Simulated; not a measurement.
Input

```yaml
crystal:
  lattice:
    - [14.0, 0.0, 0.0]
    - [0.0, 14.4, 0.0]
    - [0.0, 0.0, 14.8]
  atoms:
    - { symbol: Ru, position: [0.5, 0.5, 0.5], spin: 6.0 }
  symmetry: { detect: false, time_reversal: true }
hamiltonian:
  xc: revpbe
  pseudopotentials:
    kind: paw
    paw:
      Ru: "pseudopotentials/Ru.paw"
basis:
  ecutwfc: 420
  fft_grid_basis: typed
kpoints:
  mp_grid: { grid: [1, 1, 1], shift: [0, 0, 0] }
magnetization:
  spin_polarized: true
scf:
  occupations: { method: fermi_dirac, width: 0.01 }
```

Terminal output

```
Warning: where an SCF of this run starts from atoms to list the orders of its open shells, Ru (site 0, from 0) starts with 3.00 μB on its 4d shell and 1.00 μB on its 5s shell, in the place of the 6.00 μB that the deck gives it: its open shells can hold no more by Hund's first rule. To start from spheres of the given moment, type scf.initial_density.shell_occupations: []
Engine: dft, x86_64-unknown-linux-gnu
Pseudopotentials: kind: paw
Pseudopotential: Ru, paw, valence charge 16, recommended cutoff 420 eV (normal) 
Functional definition: revPBE
  parameter kappa = 1.245
  parameter beta = 0.06672455060314922
  exchange = pbe_x(kappa = kappa, mu = beta*pi^2/3)
  correlation = pbe_c(beta = beta)
Crystal: 1 atoms, lattice volume = 2983.680 Å³
Basis set: ecut = 420 eV, 58327 PW (Γ)
Bands: 15, of which v1, the nominal top of the filled ones, is band 8 counted from 1 (7 counted from 0)
Symmetry: 1 space group operations
k-points: 1
Non-local potential: Ru, projectors of the file, l = 0: 3, l = 1: 2, l = 2: 2, l = 3: 1
PAW form: soft (Blöchl's): semilocal exchange-correlation on the pseudo side does not see the compensation charge
PAW frozen core: Ru, regenerated for the run's functional, and the local potential with it (the file was generated under x = pbe(κ = 0.804, μ = 0.2195149727645171), c = pbe(β = 0.06672455060314922))
PAW one-centre angular grid: Ru, 590 points (default); XC on 64 Gauss nodes
Initial density: superposition of atomic densities (neutral atoms: chi_scale 0, normalization atom)
Starting moments: Σ|m| = 6 μB on 1 of 1 site
Initial wavefunctions: pseudopotential atomic-orbital guess
Functional: x = revpbe(κ = 1.245, μ = 0.2195149727645171), c = pbe(β = 0.06672455060314922)
iter 1 solved again at ethr=7.85e-5 eV; its pass at ethr=3.10e-3 eV (dr2=1.26e-2 eV) is discarded
SCF iter   1: F=—  HF=-5877.182190 eV  |F-HF|=—  |Δ(HF+E_count)|=         —  Δρ=3.91e-4 (↑3.91e-4 ↓2.14e-4)  dr2=1.31e-2  dr2_m=1.45e-3  M=4.000 μB ∫|m|=4.001 μB  β_m=0.30  ethr=7.85e-5  ⟨swp⟩=1.5  Hψ=259  notcnv=0
Mixer restart at iter 1: flushing history
spin=Collinear: Resta preconditioning applied to the charge; magnetization (m = ρ↑ − ρ↓) channel mixes plain (no charge-response kernel on spin).
SCF iter   2: F=—  HF=-5877.318099 eV  |F-HF|=—  |Δ(HF+E_count)|=         —  Δρ=8.28e-3 (↑2.17e-4 ↓8.28e-3)  dr2=3.97e-1  dr2_m=4.70e-1  M=4.000 μB ∫|m|=4.004 μB  β_m=0.30  ethr=7.85e-5  ⟨swp⟩=3.0  Hψ=56  notcnv=0
Mixer restart at iter 2: flushing history
SCF iter   3: F=—  HF=-5877.556407 eV  |F-HF|=—  |Δ(HF+E_count)|=   2.38e-1  Δρ=5.90e-3 (↑2.28e-4 ↓5.90e-3)  dr2=1.94e-1  dr2_m=2.52e-1  M=4.000 μB ∫|m|=4.006 μB  β_m=0.65  ethr=7.85e-5  ⟨swp⟩=3.0  Hψ=68  notcnv=0
SCF iter   4: F=—  HF=-5877.754152 eV  |F-HF|=—  |Δ(HF+E_count)|=   1.98e-1  Δρ=2.45e-4 (↑2.45e-4 ↓9.38e-5)  dr2=1.02e-3  dr2_m=2.28e-4  M=4.000 μB ∫|m|=4.010 μB  β_m=0.68  ethr=7.85e-5  ⟨swp⟩=4.0  Hψ=87  notcnv=0  defer=1
SCF iter   5: F=—  HF=-5877.754065 eV  |F-HF|=—  |Δ(HF+E_count)|=   8.69e-5  Δρ=9.51e-5 (↑9.51e-5 ↓4.80e-5)  dr2=3.70e-4  dr2_m=2.88e-5  M=4.000 μB ∫|m|=4.010 μB  β_m=0.63  ethr=6.37e-6  ⟨swp⟩=2.5  Hψ=65  notcnv=0  defer=1
SCF iter   6: F=—  HF=-5877.753969 eV  |F-HF|=—  |Δ(HF+E_count)|=   9.63e-5  Δρ=3.04e-5 (↑3.04e-5 ↓8.67e-6)  dr2=4.57e-6  dr2_m=9.08e-6  M=4.000 μB ∫|m|=4.010 μB  β_m=0.71  ethr=2.31e-6  ⟨swp⟩=2.5  Hψ=49  notcnv=0  defer=1
SCF iter   7: F=—  HF=-5877.753982 eV  |F-HF|=—  |Δ(HF+E_count)|=   1.31e-5  Δρ=8.08e-6 (↑8.08e-6 ↓2.39e-6)  dr2=2.78e-7  dr2_m=6.40e-7  M=4.000 μB ∫|m|=4.010 μB  β_m=0.82  ethr=2.86e-8  ⟨swp⟩=2.0  Hψ=46  notcnv=0  defer=1
SCF iter   8: F=—  HF=-5877.753983 eV  |F-HF|=—  |Δ(HF+E_count)|=   9.79e-7  Δρ=1.14e-6 (↑1.14e-6 ↓3.38e-7)  dr2=7.48e-9  dr2_m=1.18e-8  M=4.000 μB ∫|m|=4.010 μB  β_m=0.86  ethr=1.74e-9  ⟨swp⟩=2.0  Hψ=45  notcnv=0  defer=1
SCF iter   9: F=-5877.753983 eV  HF=-5877.753983 eV  |F-HF|=2.83e-10  |Δ(HF+E_count)|=   2.26e-8  Δρ=1.03e-7 (↑9.54e-8 ↓1.03e-7)  dr2=2.11e-10  dr2_m=1.41e-10  M=4.000 μB ∫|m|=4.010 μB  ethr=4.67e-11  ⟨swp⟩=1.0  Hψ=84  notcnv=0
SCF 1 converged in 9 iterations: F = -5877.753983 eV  dr2 = 2.11e-10
iteration 9: the least curvature of the free energy that was read at this close is 0.001 (0.094 in the run's own bands): near zero (its residual is 0.003), and the free energy falls along no way that was tried (none was if the reading's last walks met no value under 0.05)
SCF converged after 9 iterations
Magnetization: 4.0000 μB (10.0000 up, 6.0000 down)
Absolute magnetization: 4.0077 μB (∫|ρ↑−ρ↓|, with the PAW one-centre terms)
Spin contamination: 0.0017 ħ² per cell (⟨S²⟩ above its minimum at these occupations)
Per-site moments (μB) at R_I (Å): [(3.9999260106803787, 5.775)]
Free energy (F): -5877.753983 eV
Harris-Foulkes:  -5877.753983 eV  (|F-HF|=2.83e-10)
Internal energy: -5877.753983 eV  (E = F + TS)
E sigma→0 (E₀):  -5877.753983 eV
Fermi energy:    -3.590230 eV
--- Per-component energies (eV) ---
  E_band       = -468.141170
  E_kinetic    = 513.873097
  E_local      = -4574.321316  (includes V_loc(G=0)·N_el)
  E_nonlocal   = 351.862529
  E_hartree    = 1849.658465
  E_xc         = -185.649805
  E_vxc        = -231.417366  (∫ρ·V_xc dr)
  E_paw        = -3470.131050  (= ΣΔE_a)
  E_vpaw       = -227.454840  (= ΣTr[D̂ρ^β])
  E_aug_tail   = -0.000171  (compensation charges beyond the density's cutoff)
  E_ewald      = -362.973644
  E_core_change = -0.072087  (= ΣΔE_core)
  E_smearing   = -0.000000  (= −TS)
  E_closure    = 0.000000  (closes the sum)
  Σ components = -5877.753983   (vs F -5877.753983, Δ=0.00e0)
--- Band table (eV) ---
  k-point 0 ↑: bands = ["-76.7597", "-46.8849", "-46.8849", "-46.8849", "-6.0858", "-6.0858", "-6.0858", "-5.3226", "-5.3226", "-4.5325", "-0.9977", "-0.9961", "-0.9941", "-0.1558", "0.5150"]
  k-point 0 ↓: bands = ["-74.8274", "-44.7808", "-44.7808", "-44.7807", "-4.0610", "-4.0610", "-3.1154", "-3.1154", "-3.1154", "-3.0611", "-0.1597", "-0.1545", "-0.1487", "0.0929", "0.6921"]
```

Command:

```sh
dft run input.yaml --threads 4 --pin off --max-ram 8192MiB --backend cpu --events-out ev --progress --plain --runs-dir out
```

On 4 threads of Intel(R) Xeon(R) 6975P-C (Granite Rapids) (shared host) this took about 19 s of wall time and 69 s of CPU time, with 1.6 GiB at the peak.
